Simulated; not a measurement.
# How the conductance of Co/BN/Ni changes with thickness, part 6 of 10

Aim: the conductance of Co/BN/Ni junctions as the barrier thickens. The lower electrode is Co hcp(0001), the upper one Ni fcc(111); the barrier is BN zinc blende(111) (whole bilayers). In the first transport cell, after relaxation, the nearest pair of electrode and barrier is Co–N at 1.95 Å, along the normal, at the lower face and Ni–B at 2.40 Å, at a slant, at the upper one. All share a net of side 2.528 Å, which strains the lower electrode by +1.5 %, the upper one by +1.6 % and the barrier by -1.5 %, against typed lattice constants near PBE's. The first steps treat the bulk electrodes alone.

PBE DFT, plane waves, PAW files (the session's first sound run).

So far, conductance g0 crystal 1 (G₀): step 6 (conductance on a fine mesh, atomic planes in the barrier 4 …) 1.21.

## (7) Conductance with antiparallel moments, atomic planes in the barrier 4, gap between the electrodes 6.47 Å

Level of this step: PBE DFT, plane waves, PAW files; ballistic transmission by layer matching between semi-infinite leads.

The upper electrode's moments are reversed. Majority states of one side then meet minority states of the other.

The input, input.yaml:

```yaml
crystal:
  lattice:
    - [2.528, 0.0, 0.0]
    - [-1.264, 2.1893122208, 0.0]
    - [0.0, 0.0, 62.5741052907]
  atoms:
    - { symbol: Co, position: [0.33333333, 0.66666667, 0.1118673606], spin: 1.7 }
    - { symbol: Co, position: [0.0, 0.0, 0.1438677594], spin: 1.7 }
    - { symbol: Co, position: [0.33333333, 0.66666667, 0.1758681581], spin: 1.7 }
    - { symbol: Co, position: [0.0, 0.0, 0.2078685569], spin: 1.7 }
    - { symbol: Co, position: [0.33333333, 0.66666667, 0.2398689556], spin: 1.7 }
    - { symbol: Co, position: [0.0, 0.0, 0.2718693544], spin: 1.7 }
    - { symbol: Co, position: [0.33333333, 0.66666667, 0.3038697532], spin: 1.7 }
    - { symbol: Co, position: [0.0, 0.0, 0.3358701519], spin: 1.7 }
    - { symbol: Co, position: [0.33333333, 0.66666667, 0.3678705507], spin: 1.7 }
    - { symbol: Co, position: [0.0, 0.0, 0.3998709495], spin: 1.7 }
    - { symbol: Co, position: [0.33333333, 0.66666667, 0.4318713482], spin: 1.7 }
    - { symbol: Co, position: [0.0, 0.0, 0.463871747], spin: 1.7 }
    - { symbol: Co, position: [0.33333333, 0.66666667, 0.494877761], spin: 1.7 }
    - { symbol: "N", position: [0.33333333, 0.66666667, 0.5260755358] }
    - { symbol: B, position: [0.66666667, 0.33333333, 0.533483967] }
    - { symbol: "N", position: [0.66666667, 0.33333333, 0.5595387791] }
    - { symbol: B, position: [0.0, 0.0, 0.5678631772] }
    - { symbol: Ni, position: [0.33333333, 0.66666667, 0.5982368987], spin: -0.7 }
    - { symbol: Ni, position: [0.66666667, 0.33333333, 0.6305987199], spin: -0.7 }
    - { symbol: Ni, position: [0.0, 0.0, 0.6627904598], spin: -0.7 }
    - { symbol: Ni, position: [0.33333333, 0.66666667, 0.6949821997], spin: -0.7 }
    - { symbol: Ni, position: [0.66666667, 0.33333333, 0.7271739397], spin: -0.7 }
    - { symbol: Ni, position: [0.0, 0.0, 0.7593656796], spin: -0.7 }
    - { symbol: Ni, position: [0.33333333, 0.66666667, 0.7915574196], spin: -0.7 }
    - { symbol: Ni, position: [0.66666667, 0.33333333, 0.8237491595], spin: -0.7 }
    - { symbol: Ni, position: [0.0, 0.0, 0.8559408995], spin: -0.7 }
    - { symbol: Ni, position: [0.33333333, 0.66666667, 0.8881326394], spin: -0.7 }
magnetization:
  spin_polarized: true
kpoints:
  mp_grid: { grid: [12, 12, 1] }
scf:
  occupations: { method: fermi_dirac, width: 0.1 }
  max_iter: 150
hamiltonian:
  xc: pbe
output:
  transmission:
    kmesh: [36, 36]
    e_range: [-0.26, 0.27]
    de: 0.0375
    leads: [[5, 7], [22, 23]]
```

On the command line:

```console
$ dft run input.yaml --threads 4 --pin off --max-ram 12288MiB --backend cpu --events-out ev --progress --plain --runs-dir out
```

Numbers of over 12 decimals in the logs are rounded to 6 here.

The program printed:

```text
[...]
Crystal: 27 atoms, lattice volume = 346.321 Å³
Basis set: ecut = 420 eV, 6851 PW (Γ)
Bands: 268, of which v1, the nominal top of the filled ones, is band 209 counted from 1 (208 counted from 0)
Symmetry: 6 space group operations
[...]
k-points: 19 of 144 (time reversal used)
[...]
Starting moments: Σ|m| = 29.1 μB on 23 of 27 sites
[...]
SCF iter   1: F=—  HF=-126108.701817 eV  |F-HF|=—  |Δ(HF+E_count)|=         —  Δρ=6.85e-2 (↑5.75e-2 ↓6.85e-2)  dr2=1.56e2  dr2_m=5.18e0  M=13.447 μB ∫|m|=32.113 μB  β_m=0.30  ethr=3.10e-3  ⟨swp⟩=6.2  Hψ=38819  notcnv=0  defer=799
[...]
SCF iter  24: F=-126118.560285 eV  HF=-126118.560285 eV  |F-HF|=1.91e-8  |Δ(HF+E_count)|=   3.70e-9  Δρ=4.92e-7 (↑4.92e-7 ↓2.60e-7)  dr2=1.94e-8  dr2_m=1.44e-10  M=15.099 μB ∫|m|=30.179 μB  ethr=2.40e-11  ⟨swp⟩=10.5  Hψ=42241  notcnv=0
SCF 1 converged in 24 iterations: F = -126118.560285 eV  dr2 = 1.94e-8
[...]
transmission: 1270 of 12700 steps passed
transmission: 2540 of 12700 steps passed
[...]
transmission: 12700 of 12700 steps passed
SCF converged after 24 iterations
Magnetization: 15.0989 μB (216.0494 up, 200.9506 down)
Absolute magnetization: 30.1928 μB (∫|ρ↑−ρ↓|, with the PAW one-centre terms)
[...]
Per-site moments (μB) at R_I (Å): [(1.826979, 1.022122), (1.761256, 1.022122), (1.713383, 1.022122), (1.719985, 1.022122), (1.716611, 1.022122), (1.717497, 1.022122), (1.716958, 1.022122), (1.717316, 1.022122), (1.718686, 1.022122), (1.715815, 1.022122), (1.727768, 1.022122), (1.615352, 1.001495), (1.358914, 0.805271), (-0.0036527, 0.631700), (0.00396128, 0.631700), (-0.000261401, 0.639254), (0.00618147, 0.639254), (-0.228894, 0.988501), (-0.634689, 1.026118), (-0.686060, 1.026118), (-0.683664, 1.026118), (-0.681646, 1.026118), (-0.681332, 1.026118), (-0.681182, 1.026118), (-0.685159, 1.026118), (-0.730740, 1.026118), (-0.730408, 1.026118)]
Free energy (F): -126118.560285 eV
[...]
Internal energy: -126117.556451 eV  (E = F + TS)
E sigma→0 (E₀):  -126118.058368 eV
Entropy (-TS):   -1.003834 eV (-37.179 meV/atom)
Fermi energy:    13.152081 eV
[...]
--- Band table (eV; the first three rows and the last of 38) ---
  k-point 0 ↑: bands = [... 205 lower, 12.2011, 12.2553, 12.2553, 12.2907, 12.2907, 12.3085, 12.3085, 12.4587, ... 55 higher]
  k-point 1 ↑: bands = [... 205 lower, 12.1549, 12.2053, 12.2683, 12.2941, 12.3066, 12.3129, 12.3309, 12.3374, ... 55 higher]
  k-point 2 ↑: bands = [... 205 lower, 12.1191, 12.1674, 12.2115, 12.2341, 12.2734, 12.2939, 12.3562, 12.3716, ... 55 higher]
  k-point 18 ↓: bands = [... 205 lower, 14.1580, 14.1586, 14.1859, 14.1873, 14.2124, 14.2171, 14.2346, 14.2381, ... 55 higher]
--- Transmission ---
  basis      : 55 plane waves across, 50 finite elements along
  points     : 127, standing for a mesh of 36 x 36
[...]
filled         : 7.4 meV under the level at which it is neutral
    channels       : 5.979938e-1 up, 1.246142e0 down
[...]
slowest decay  : 0.0002 /Å at (0.3611, 0.0833)
[...]
filled         : 19.8 meV under the level at which it is neutral
    channels       : 1.760802e0 up, 6.504630e-1 down
[...]
slowest decay  : 0.0556 /Å at (0.4444, 0.0556)
  junction   : crystal 0 to crystal 1, 18.71 to 45.82 Å
    transmission   : 1.413448e-1 up, 4.214925e-2 down
[...]
resistance     : 6.6396e-3 Ω µm² beyond half of each lead's own
```

It took 5.4 min on 4 threads of Intel Xeon 6975P-C (Granite Rapids), shared host; peak memory 3.8 GiB.

Numbers from this step:

```yaml
free_energy: -126118.5603 eV
magnetization: 15.10 μB
transmission_at_the_fermi_level_spin_up: 0.1413
transmission_at_the_fermi_level_spin_down: 0.04215
junction_conductance: 1.30e14 S/m²
error_estimates_by_source_in_the_log_s_order: 0.6, 2.6, 4.8, 15.3, 0.5 %
resistance_area_product_beyond_the_leads: 0.006640 Ω um²
```

Each spin. Table of transmission, zone mean by energy, zero at the Fermi level:

```
energy (eV)  transmission, up  transmission, down
     -0.260             0.171              0.0275
     -0.223             0.142              0.0305
     -0.185             0.150              0.0408
     -0.147             0.157              0.0472
     -0.110             0.147              0.0465
     -0.072             0.143              0.0425
     -0.035             0.144              0.0473
      0.003             0.141              0.0421
      0.040             0.138              0.0458
      0.077             0.135              0.0501
      0.115             0.138              0.0503
      0.152             0.134              0.0526
      0.190             0.128              0.0572
      0.228             0.125              0.0594
      0.265             0.126              0.0550
```

Each spin. Table of open channels, zone mean by energy, zero at the Fermi level:

```
energy (eV)  lower lead, up  upper lead, up  lower lead, down  upper lead, down
     -0.260           0.552            1.47              1.28             0.577
     -0.223           0.570            1.50              1.29             0.600
     -0.185           0.570            1.52              1.27             0.614
     -0.147           0.570            1.53              1.27             0.633
     -0.110           0.561            1.57              1.22             0.633
     -0.072           0.561            1.72              1.28             0.632
     -0.035           0.579            1.72              1.25             0.641
      0.003           0.598            1.76              1.25             0.650
      0.040           0.598            1.83              1.25             0.660
      0.077           0.653            1.90              1.26             0.669
      0.115           0.653            2.03              1.25             0.678
      0.152           0.653            1.97              1.25             0.688
      0.190           0.644            1.66              1.22             0.692
      0.228           0.644            1.39              1.21             0.692
      0.265           0.639            1.27              1.21             0.701
```

Transmission over k1 and k2. At 0.0025 eV from the Fermi level, spin up.

Values, 12 rows by 16 columns, each cell a mean:
```
0.003 0.062 0.074 0.030 0.006 0.010 0.035 0.105 0.023 0.000 0.000 0.000 0.000 0.000 0.000 0.000
0.002 0.121 0.053 0.064 0.075 0.085 0.078 0.060 0.108 0.051 0.000 0.000 0.000 0.000 0.000 0.000
0.000 0.043 0.068 0.124 0.190 0.230 0.231 0.193 0.129 0.081 0.037 0.001 0.000 0.000 0.000 0.000
0.000 0.015 0.087 0.184 0.302 0.398 0.450 0.427 0.339 0.229 0.122 0.036 0.005 0.000 0.000 0.000
0.000 0.058 0.080 0.189 0.348 0.515 0.665 0.724 0.626 0.464 0.297 0.153 0.066 0.039 0.000 0.000
0.005 0.121 0.061 0.135 0.294 0.487 0.719 0.841 0.698 0.723 0.489 0.295 0.136 0.067 0.114 0.006
0.000 0.041 0.091 0.075 0.180 0.343 0.542 0.759 0.820 0.815 0.612 0.405 0.223 0.096 0.111 0.045
0.000 0.000 0.000 0.034 0.070 0.175 0.312 0.460 0.589 0.625 0.544 0.410 0.256 0.129 0.061 0.008
0.000 0.000 0.000 0.000 0.002 0.047 0.122 0.217 0.311 0.367 0.365 0.307 0.213 0.118 0.040 0.001
0.000 0.000 0.000 0.000 0.000 0.005 0.058 0.070 0.111 0.156 0.177 0.166 0.122 0.074 0.069 0.011
0.000 0.000 0.000 0.000 0.000 0.000 0.000 0.109 0.112 0.087 0.063 0.043 0.058 0.080 0.167 0.042
0.000 0.000 0.000 0.000 0.000 0.000 0.000 0.000 0.014 0.005 0.000 0.000 0.000 0.000 0.016 0.003
```
Columns: k1 (b1) from -0.5 to 0.472; rows upwards: k2 (b2) from -0.5 to 0.472.

Transmission over k1 and k2. At 0.0025 eV from the Fermi level, spin dn.

Ten even steps from '_' (0.000) to '@' (0.312), each cell a mean:
```
--**==**==____________________..++==@@==________________________________
__--@@**::++____..--------..____**--****==______________________________
__..--==__________..::::::::..________..##..____________________________
__________________..::**++++++..________________________________________
______::____________::--::::--__::____________..________________________
______==::....::..______________________::::::::--::____________________
______==::::==@@______..................____##++------..________________
______--..::==%%______....................____::**==::::..______________
__..______..::##______......__________......______**::..________..______
..--##==______....____........__________........____::________++++++__..
##**@@==______________......________________........______________%%**%%
----..##--==________..__........______________......____..______..--@@::
______..--..______..::::____......____________......______==..____....::
________________....::##==______....................______@@--......____
__________________::--::==**--____..................______@@==::::==____
____________________..--::::++..::____..__________..____..++::::::==____
________________________::::..__________..__________..________....--____
________________________________________..::##****%%::..________________
________________________________++..________..::----::..________..==____
______________________________..**==--..--____::--------..____==__--%%--
..________________________________==@@**##____________________..++%%%%--
##--______________________________**@@==..________________________..__##
```
Columns: k1 (b1) from -0.5 to 0.472; rows upwards: k2 (b2) from -0.5 to 0.472.

G = 1.3e14 S/m² (1/G = 0.00768 Ω µm²), 1.0 times the parallel value, a change inside the error estimates. The largest error estimate is 15 %, from the leads' potential steps. In the worse lead the potential repeats within 19 meV, which the program lets pass, though it still puts 15 % of error on the junction's conductance through them. The magnetoresistance is (1.2e14 − 1.3e14) / 1.3e14 = -4 %, on conductances with error estimates of 20 and 15 %.

[end of part 6 of 10]

[Logs are printed without paths, hosts, clocks, repeated set-up lines and the standing remarks that a program may print on its own settings, such as how far it seeks lower states.]

[Hosts, paths, dates, database ids (printed as entryN), source tags and the programs' standing remarks are cut or masked in the printed files.]
